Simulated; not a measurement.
These are results of an electronic-structure code, DFT PBE, scalar-relativistic, plane waves, PAW, not measurements. All cells share a 420 eV cutoff and Γ-centred k meshes spaced at most about 0.3 Å⁻¹ (about 0.25 or finer for metals, 2π included). Spin is collinear in cells that carry moments; the others ran without spin or lost their moments.

These are static total energies at zero pressure.

Task: Order these relaxed structures of WF3 by energy, lowest first, with the energy over the lowest of them.
1.
(parallel moments up to 1.5 μB)
```
CELL_PARAMETERS angstrom
4.15223 0.00000 0.00000
0.00000 4.15223 0.00000
0.00000 0.00000 4.15223
ATOMIC_POSITIONS crystal
W 0.00000 0.00000 0.00000
F 0.00000 0.50000 0.00000
F 0.00000 0.00000 0.50000
F 0.50000 0.00000 0.00000
```

2.
(parallel moments up to 1.5 μB)
```
CELL_PARAMETERS angstrom
4.03782 0.00000 0.00000
-2.01891 3.49685 0.00000
0.00000 0.00000 6.55776
ATOMIC_POSITIONS crystal
W 0.33333 0.66667 0.25000
W 0.66667 0.33333 0.75000
F 0.00000 0.00000 0.25000
F 0.00000 0.00000 0.75000
F 0.33333 0.66667 0.55788
F 0.66667 0.33333 0.05788
F 0.33333 0.66667 0.94212
F 0.66667 0.33333 0.44212
```

3.
(no moments)
```
CELL_PARAMETERS angstrom
6.43283 0.00000 0.00000
0.00000 2.65608 0.00000
-3.17939 0.00000 6.98513
ATOMIC_POSITIONS crystal
W 0.15141 0.75000 0.15699
W 0.84859 0.25000 0.84301
F 0.44025 0.25000 0.28299
F 0.21908 0.25000 0.95224
F 0.55975 0.75000 0.71701
F 0.91664 0.75000 0.66774
F 0.08336 0.25000 0.33226
F 0.78092 0.75000 0.04776
```

Result: 3 (0 meV/atom), 1 (54 meV/atom), 2 (511 meV/atom). Forms: cell 3 P2_1/m; cell 1 ReO3 type, Pm-3m; cell 2 P6_3/mmc. Counting F atoms around W (those within 1.25 times the shortest such distance or 1.15 times the sum of covalent radii, 1.27 where that leaves under three; a plus sign parts nearer from farther groups): cell 3 has W 7; cell 1 has W 6; cell 2 has W 2+3. All come from invented guesses. The lowest form computed isn't among them: it has space group C2/m (No. 12), 14.0 Å³/atom and lies 234 meV/atom below the best shown.

No dispersion correction is applied, so the spacing and binding between layers, chains or molecules are poorly described (P2_1/m), and this can change margins and order among such cells. These runs have no spin–orbit coupling, which can matter for W. A magnetic state wasn't ruled out in cells without spin, among them P2_1/m. The magnetic state reached may not be the lowest. Cells relaxed within their symmetry can be saddle points. Some structure types and database cells were kept out of the candidates from the start, so a known form may be missing.
